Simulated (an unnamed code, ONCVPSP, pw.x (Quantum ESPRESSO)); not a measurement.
## strontium: does the ONCV potential hold in the solid?

strontium, optimised norm-conserving Vanderbilt (ONCV), made with ONCVPSP 4.0.1.1 (patched build) (PBE, scalar-relativistic). Core [Ar] 3d10, reference 4s2 4p6 5s2. Waves: 4s+5s: rc 2.45 bohr, ncon 4, nbas 7, qcut 3.5 1/bohr, 3 projectors, debl 2.6 Ha; 4p: rc 2.05 bohr, ncon 3, nbas 6, qcut 7.1 1/bohr, 2 projectors, debl 2.7 Ha; d scattering state at 0.28 Ha: rc 2.05 bohr, ncon 3, nbas 6, qcut 4.1 1/bohr, local. Local part: the d channel. Core correction: Teter function fitted to the true core (icmod 2), fcfact 0.65.

In the d channel the program set the typed energies aside and used 0.050 Ha.

Crystal test: sc Sr in pw.x 7.5, no spin, 9³ k-points, Fermi–Dirac smearing 0.01 Ry, cutoffs 50/200 Ry. The reference is all-electron LAPW (unnamed code) with the same functional, mesh and smearing; V0 and B0 come from Birch–Murnaghan fits to the pressures at five volumes. Errors are pseudo minus all-electron; Δ is the rms difference of the E(V) curves that follow from these fits, minima aligned, over ±6 % about the mean V0. Mesh and smearing are coarse, so the numbers serve the comparison and aren't converged zero-temperature values; the lattice is a test structure that the element need not adopt.

```tsv
V (Å³/atom)	P all-electron (GPa)	P pseudo (GPa)
55.460	0.34	0.38
56.920	0.15	0.18
58.379	-0.03	0.01
59.838	-0.18	-0.15
61.298	-0.33	-0.30
```

All-electron: a0 = 3.874 Å (V0 = 58.16 Å³/atom), B0 = 6.7 GPa.

Pseudopotential: mean pressure error (GPa): +0.03; a0 (Å): 3.880; a0 error (%): +0.16; B0 error (%): -0.4; Δ (meV/atom): 0.4.

Task: At the middle volume, how do free energy and pressure move when the wave cutoff is lowered (ecutrho kept at four times it)?

Result:

| cutoff (Ry) | shift of F (meV/atom) | shift of P (GPa) |
| --- | --- | --- |
| 22 | +244.6 | -1.02 |
| 30 | +61.6 | -0.74 |
| 40 | +4.2 | -0.07 |

Input at the middle volume:

```
&control
  calculation='scf', prefix='x', pseudo_dir='./', outdir='./tmp', tstress=.true., disk_io='low'
/
&system
  ibrav=0, nat=1, ntyp=1, ecutwfc=50, ecutrho=200, nbnd=12,
  occupations='smearing', smearing='fd', degauss=0.01
/
&electrons
  conv_thr=1e-09, mixing_beta=0.4, electron_maxstep=70
/
ATOMIC_SPECIES
Sr 1.0 Sr.UPF
CELL_PARAMETERS angstrom
  3.87928973 0.00000000 0.00000000
  0.00000000 3.87928973 0.00000000
  0.00000000 0.00000000 3.87928973
ATOMIC_POSITIONS crystal
Sr 0.0000 0.0000 0.0000
K_POINTS automatic
9 9 9 0 0 0
```

```bash
pw.x < Sr.scf.in > Sr.scf.out
```

Lines of the output:

```
Message from routine setup:
     using ibrav=0 with symmetry is DISCOURAGED, use correct ibrav instead
     lattice parameter (alat)  =       7.3308  a.u.
     unit-cell volume          =     393.9610 (a.u.)^3
     number of electrons       =        10.00
     number of Kohn-Sham states=           12
     kinetic-energy cutoff     =      50.0000  Ry
     charge density cutoff     =     200.0000  Ry
     scf convergence threshold =      1.0E-09
     Exchange-correlation= PBE
     number of k points=    35  Fermi-Dirac smearing, width (Ry)=  0.0100
     iteration #  1     ecut=    50.00 Ry     beta= 0.40
     total energy              =     -77.89261264 Ry
     estimated scf accuracy    <       0.00338378 Ry
     iteration #  2     ecut=    50.00 Ry     beta= 0.40
     total energy              =     -77.89273342 Ry
     estimated scf accuracy    <       0.00108574 Ry
     iteration #  3     ecut=    50.00 Ry     beta= 0.40
     total energy              =     -77.89277569 Ry
     estimated scf accuracy    <       0.00003112 Ry
     iteration #  4     ecut=    50.00 Ry     beta= 0.40
     total energy              =     -77.89278084 Ry
     estimated scf accuracy    <       0.00000100 Ry
     iteration #  5     ecut=    50.00 Ry     beta= 0.40
     total energy              =     -77.89278095 Ry
     estimated scf accuracy    <       0.00000015 Ry
     iteration #  6     ecut=    50.00 Ry     beta= 0.40
     total energy              =     -77.89278096 Ry
     estimated scf accuracy    <          3.0E-09 Ry
     iteration #  7     ecut=    50.00 Ry     beta= 0.40
     total energy              =     -77.89278096 Ry
     estimated scf accuracy    <          1.4E-09 Ry
     iteration #  8     ecut=    50.00 Ry     beta= 0.40
     the Fermi energy is     4.5283 ev
!    total energy              =     -77.89278096 Ry
     estimated scf accuracy    <          2.8E-12 Ry
     smearing contrib. (-TS)   =      -0.00612860 Ry
     The total energy is F=E-TS. E is the sum of the following terms:
     one-electron contribution =     -28.92976934 Ry
     hartree contribution      =      15.45928951 Ry
     xc contribution           =     -25.71235629 Ry
     ewald contribution        =     -38.70381624 Ry
     convergence has been achieved in   8 iterations
          total   stress  (Ry/bohr**3)                   (kbar)     P=        0.06
```

The run at the middle volume (35 k-points, 8 iterations) took about 11 s on one core of a shared host (Neoverse-V2, 192 threads, 742 GiB, load 128).
